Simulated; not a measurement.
**Two states of HfVF6**

```
CELL_PARAMETERS angstrom
0.14556 4.17613 4.09126
4.11206 0.09078 4.14604
4.08776 4.20661 0.11507
ATOMIC_POSITIONS crystal
F 0.22304 0.26557 0.73384
F 0.73887 0.76982 0.25113
F 0.77502 0.24558 0.25820
F 0.24513 0.77782 0.72505
F 0.24342 0.74294 0.23787
F 0.75291 0.23781 0.77119
V 0.51086 0.49805 0.47680
Hf 0.99788 0.98749 0.01237
```

The numbers come from plane-wave PAW DFT: r2SCAN, with U_eff = 6.67 eV on V d (all-electron-ortho-atomic projectors), 500 eV, 4×4×4 Γ-centred k points, tetrahedron occupations. Nothing was relaxed.

State A: no moments (no spin polarisation). State B: V7 up (collinear spin).

**Question.** Which state is lower, and how do they differ?

**Answer.** State B is lower by 578.1 meV an atom at zero smearing.

| state | free energy (meV/atom) | largest moment in a small sphere (μB) | net moment (μB/cell) | gap on mesh (eV) | pressure (GPa) | largest force (eV/Å) |
| --- | --- | --- | --- | --- | --- | --- |
| A | 578.1 | 0.00 | 0.00 | metal | 1.6 | 2.48 |
| B | 0.0 | 2.15 | 3.00 | 5.47 | 2.3 | 2.79 |

Origin: a strained cell with displaced atoms, so it need not be a known compound. Caveats: empty levels are not fully converged; atoms or cell far from equilibrium; forces and stress under tetrahedra may miss the slope of the energy; odd electron count without spin polarisation, so a magnetic state may lie lower; the Fermi level lies in a narrow band between gaps, which spin or distortion may split; the k mesh is coarse if the cell is a metal.

Timing: of two timed runs behind this (inputs of 8 atoms), the shorter took 2.7 min of wall time and the longer 3 min, on one thread (processor not recorded). The program was a development build.
